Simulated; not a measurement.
**K2PtBr4, a known structure type with other elements, at an estimated volume**

```
Br Pt K
1.0
     7.43880    0.00000    0.00000
     0.00000    7.43880    0.00000
     0.00000    0.00000    4.32633
Br Pt K
4 1 2
Direct
  0.23323 0.23323 0.00000
  0.76677 0.23323 0.00000
  0.76677 0.76677 0.00000
  0.23323 0.76677 0.00000
  0.00000 0.00000 0.00000
  0.50000 0.00000 0.50000
  0.00000 0.50000 0.50000
```

Level: r2SCAN, no spin polarisation; 500 eV; 4×4×6 Γ-centred mesh; methfessel-paxton occupations (width 0.1855 eV); the program, fixed geometry.

Q: What is the character of the valence top and the conduction bottom?

A: Within 0.7 eV of the edges, the states project mainly on Pt d (64 %) and Br p (32 %) below the gap and on Br p (48 %) and Pt d (44 %) above it.

Q: Is the cell too large or too small?

A: The pressure is -0.1 GPa (compression positive), so with the atoms held at these fractions the cell is close to zero pressure.

Q: Are the atoms at rest?

A: Nearly at rest: the largest force is 0.009 eV/Å.

Q: Give the Bader charges.

A: Bader charges in e: K +0.86, Pt +0.32, Br -0.51. In the mean K gives up most and Br takes most.

Q: Metal or insulator? Give the gap.

A: The gap is 1.75 eV, indirect (the least direct gap found is 1.78 eV).

Q: Is it stable against the elements?

A: -1.30 eV an atom against the elements' usual phases (free molecules for gases, crystals otherwise, with no correction for O₂ or N₂), so it is bound against them; other compounds may still compete. Relaxing would lower it.

Q: Describe some of the short contacts.

A: Br–Pt at 2.45 Å: least valence density 0.59 e/Å³ and ELF 0.31 there. K–Br at 3.41 Å: least valence density 0.06 e/Å³ and ELF 0.02 there, a closed-shell (ionic or weak) contact. Both are smooth PAW fields, read partly inside the augmentation spheres.

Origin: a known structure type with other elements, at an estimated volume, so it need not be a known compound. Caveats: the exchange-correlation potential is rough where the density is thin; no spin-orbit coupling, which can shift this gap by tenths of an eV; wide smearing.

The run behind this (7 atoms in its input) took 56 s of wall time on one thread (processor not recorded). The program was a development build.
